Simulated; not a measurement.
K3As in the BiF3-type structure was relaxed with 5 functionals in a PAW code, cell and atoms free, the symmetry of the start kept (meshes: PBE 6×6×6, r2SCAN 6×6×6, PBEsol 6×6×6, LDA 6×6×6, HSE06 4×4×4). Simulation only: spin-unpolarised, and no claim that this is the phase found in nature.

The r2SCAN result:
```cif
data_structure
_symmetry_space_group_name_H-M 'Fm-3m'
_symmetry_Int_Tables_number 225
_cell_length_a 8.0543
_cell_length_b 8.0543
_cell_length_c 8.0543
_cell_angle_alpha 90.000
_cell_angle_beta 90.000
_cell_angle_gamma 90.000
_cell_volume 522.50
loop_
_atom_site_label
_atom_site_type_symbol
_atom_site_symmetry_multiplicity
_atom_site_Wyckoff_symbol
_atom_site_fract_x
_atom_site_fract_y
_atom_site_fract_z
_atom_site_occupancy
K1 K 8 c 0.25000 0.75000 0.75000 1
K2 K 4 b 0.50000 0.00000 0.00000 1
As1 As 4 a 0.00000 0.00000 0.00000 1
```

It is cubic, Fm-3m (No. 225); a = 8.054 Å in the conventional setting, 32.66 Å³ an atom. K is surrounded by 4 K at 3.49 Å and 4 As at 3.49 Å; K is surrounded by 8 K at 3.49 Å and 6 As at 4.03 Å; As is surrounded by 14 K at 3.49–4.03 Å.

Q: Order the functionals by the relaxed volume, smallest first.
A. r2SCAN
B. LDA
C. HSE06
D. PBE
E. PBEsol

A: B (29.93 Å³/atom), E (32.30 Å³/atom), A (32.66 Å³/atom), C (33.36 Å³/atom), D (34.42 Å³/atom).

Q: What lattice does PBE give?

A: a = 8.197 Å; the volume differs by +5.4 % from r2SCAN's. K is surrounded by 4 K at 3.55 Å and 4 As at 3.55 Å; K is surrounded by 8 K at 3.55 Å and 6 As at 4.10 Å; As is surrounded by 14 K at 3.55–4.10 Å.

Q: What lattice does HSE06 give?

A: a = 8.111 Å; the volume differs by +2.1 % from r2SCAN's. K has 4 K at 3.51 Å and 4 As at 3.51 Å; K has 8 K at 3.51 Å and 6 As at 4.06 Å; As has 14 K at 3.51–4.06 Å.

Q: Held at the r2SCAN cell, what mean stress do LDA and PBE find, and does its sign point to their own minimum?

A: Yes. LDA -1.35 GPa, and its relaxed volume is -8.4 % from r2SCAN's; PBE +0.83 GPa, and its relaxed volume is +5.4 % from r2SCAN's. Compression counts positive, so a positive stress asks for a larger cell.

Wall time of the runs with 4 atoms in the input: LDA single point, 2.4 s; PBE band structure, 4 s; PBEsol relaxation, 6.5 s; LDA relaxation, 7.9 s; PBE relaxation, 9.7 s; r2SCAN relaxation, 16 s; HSE06 relaxation, 94 s. They ran on 2 threads of Arm Neoverse V1. Launch command: `dft run input.yaml --threads 2 --pin off --max-ram 2211MiB --backend cpu --events-out ev --progress --plain --runs-dir out`. Each time covers all that its run computed. The hosts were shared, so the times are rough. The program was a development build.
